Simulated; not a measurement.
All numbers below come from DFT PBE, scalar-relativistic, plane waves, PAW. All cells share a 420 eV cutoff and Γ-centred k meshes spaced at most about 0.3 Å⁻¹ (about 0.25 or finer for metals, 2π included). Spin is collinear.

Temperature and zero-point effects are left out.

Two relaxed structures of TiPb3O:

A. (parallel moments up to 1.2 μB)

Space group Pm-3m (No. 221). a = 5.399 Å, b = 5.399 Å, c = 5.399 Å, α = 90.00°, β = 90.00°, γ = 90.00°
```tsv
atom	site	symmetry	x	y	z
Ti	1b	m-3m	0.5000	0.5000	0.5000
Pb	3c	4/mm.m	0.5000	0.5000	0.0000
O	1a	m-3m	0.0000	0.0000	0.0000
```

B. (parallel moments up to 1.2 μB)

Space group Pm-3m (No. 221). a = 4.934 Å, b = 4.934 Å, c = 4.934 Å, α = 90.00°, β = 90.00°, γ = 90.00°
```csv
atom,site,symmetry,x,y,z
Ti,1a,m-3m,0.0000,0.0000,0.0000
Pb,3c,4/mm.m,0.0000,0.5000,0.5000
O,1b,m-3m,0.5000,0.5000,0.5000
```

Question: Which arrangement of the elements on these sites is preferred, and by what margin?

Answer: B is lower, by 0.59 eV/atom. The two share one framework of sites and differ in which element sits where. A has the antiperovskite type, space group Pm-3m (No. 221), 31.5 Å³/atom and no gap on its mesh; B has the antiperovskite type, space group Pm-3m (No. 221), 24.0 Å³/atom and no gap. Counting Pb or Ti atoms around O (for each partner element, those within 1.25 times its shortest distance or 1.15 times the sum of covalent radii, where it is the nearest in units of that sum or under 1.3; the shortest distance is added where it is long for a bond), A has O 12 from 3.8 Å and B has O 6. The denser one is the lower, and pressure would at first widen the difference. Even the lower one lies +0.04 eV/atom against the reference forms of the elements (uncorrected), a margin that errors in the energy of the gaseous reference can exceed. Both come from invented guesses.

Spin–orbit coupling, which can matter for Pb, is left out. The magnetic state reached may not be the lowest.
